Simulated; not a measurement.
Theory: DFT PBE, scalar-relativistic, plane waves, PAW. Settings: cutoff 420 eV, Γ-centred meshes spaced at most about 0.3 Å⁻¹, and about 0.25 Å⁻¹ or finer for metals (2π included), Gaussian smearing. No spin polarisation.

Temperature and zero-point effects are left out.

**Question.** Order these relaxed structures of MgZn2TeSe2 by energy, lowest first, with the energy over the lowest of them.
A.

```xyz
6
Lattice="5.2147 0.0000 0.0000 0.0000 5.2147 0.0000 0.0000 0.0000 5.7485" Properties=species:S:1:pos:R:3 pbc="T T T"
Mg    0.0000    0.0000    2.8742
Zn    0.0000    2.6073    0.0000
Zn    2.6073    0.0000    0.0000
Te    0.0000    0.0000    0.0000
Se    2.6073    2.6073    1.4504
Se    2.6073    2.6073    4.2981
```

B.

```xyz
6
Lattice="5.5926 0.0000 0.0000 0.0000 5.5926 0.0000 0.0000 0.0000 5.3602" Properties=species:S:1:pos:R:3 pbc="T T T"
Mg    0.0000    0.0000    2.6801
Zn    2.7963    2.7963    1.3899
Zn    2.7963    2.7963    3.9703
Te    0.0000    0.0000    0.0000
Se    0.0000    2.7963    0.0000
Se    2.7963    0.0000    0.0000
```

C.

```xyz
6
Lattice="-2.3590 2.3590 7.3229 2.3590 -2.3590 7.3229 2.3590 2.3590 -7.3229" Properties=species:S:1:pos:R:3 pbc="T T T"
Mg    0.0000    0.0000    7.3229
Zn    0.0000    0.0000    2.7244
Zn    0.0000    0.0000   11.9214
Te    0.0000    0.0000    0.0000
Se    0.0000    2.3590    3.6615
Se    2.3590    0.0000    3.6615
```

**Answer.** C (0 meV/atom), A (251 meV/atom), B (379 meV/atom). Forms: C I4/mmm; A P4/mmm; B P4/mmm. Counting Se or Te atoms around Mg and Zn (for each partner element, those within 1.25 times its shortest distance or 1.15 times the sum of covalent radii, where it is the nearest in units of that sum or under 1.3; a plus sign parts groups by distance over the sum of covalent radii; the shortest distance is added where it exceeds 1.18 times the sum of covalent radii): C has Mg 4 from 3.3 Å, Zn 5; A has Mg 2, Zn 2+4; B has Mg 2, Zn 4 from 3.1 Å. All come from invented guesses. The lowest form computed isn't among them: it has space group P-3m1 (No. 164), 21.5 Å³/atom and lies 0.32 eV/atom below the best shown.

Spin–orbit coupling, which can matter for Te, is left out. Cells relaxed within their symmetry can be saddle points. Some candidate types were left out of the draw beforehand, so a known form may be missing.
